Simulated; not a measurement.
**Notes on a calculation: Bi2Te3-type Th₂S₃**

Level of theory: DFT, PBE, scalar-relativistic, no spin polarisation; plane waves to 420 eV with PAW datasets, Γ-centred 8×8×8 mesh, 0.05 eV Gaussian smearing. The datasets are the program's generated set soft_2.

The structure was built from a prototype; whether the compound forms in it isn't claimed.

The start:

```
Th S
1.0
     2.07808    1.19978    9.52461
    -2.07808    1.19978    9.52461
     0.00000   -2.39956    9.52461
Th S
2 3
Direct
  0.39254 0.39254 0.39254
  0.60746 0.60746 0.60746
  0.00000 0.00000 0.00000
  0.22261 0.22261 0.22261
  0.77739 0.77739 0.77739
```

The first steps of the search for zero pressure:

| run | level | k-mesh | kind | V (Å³/atom) | P (GPa) | gap on the mesh (eV) |
| --- | --- | --- | --- | --- | --- | --- |
| 1 | PBE | 6×6×6 | shape and atoms relaxed, volume fixed | 28.50 | 0.1 | metal |
| 2 | PBE | 6×6×6 | shape and atoms relaxed, volume fixed | 28.70 | 0.1 | metal |

Question: At which volume does PBE reach zero pressure?

Answer: 30.13 Å³/atom, about 5.7 % over the start.

The steps that followed:

| run | level | k-mesh | kind | V (Å³/atom) | P (GPa) | E − E(final) (meV/atom) | gap on the mesh (eV) |
| --- | --- | --- | --- | --- | --- | --- | --- |
| 3 | PBE | 6×6×6 | shape and atoms relaxed, volume fixed | 30.13 | 0.0 | – | metal |
| 4 | PBE | 8×8×8 | shape and atoms relaxed, volume fixed | 30.13 | 0.0 | 0.0 | metal |

The final structure (symmetry read at 0.01 Å). The structure is trigonal, space group R-3m (No. 166). Conventional cell: a = 4.111 Å, b = 4.111 Å, c = 30.888 Å, α = 90.00°, β = 90.00°, γ = 120.00°. Around Th (site symmetry 3m) lie 6 S at 2.78 to 2.90 Å. S (site symmetry -3m) has 6 Th at 2.90 Å as nearest neighbours. S (site symmetry 3m) is surrounded by 3 Th at 2.78 Å. (Shells end 15 % past the nearest neighbour.)

```csv
atom,site,symmetry,x,y,z
Th,6c,3m,0.6667,0.3333,0.7208
S,3a,-3m,0.0000,0.0000,0.0000
S,6c,3m,0.3333,0.6667,0.8991
```

- At the final geometry the gap, band path included, is zero (metallic).
- Against the elements' standard states, run alike and uncorrected, the formation energy is -1.84 eV/atom.
- The runs in the table took roughly 9 core-minutes.

**Why it comes out so.**

A formal count (Th⁴⁺, S²⁻) leaves 2 electrons a formula unit beyond the anions' closed shells. They go into the bands above the anion p states, which fits the metal found.

No spin–orbit coupling, a notable omission for heavy elements. The structure is built of weakly bound layers, and this functional has no dispersion term, so their spacing and all that hangs on it (volume, the soft elastic constants, low modes, dielectric constants) are poorly given.
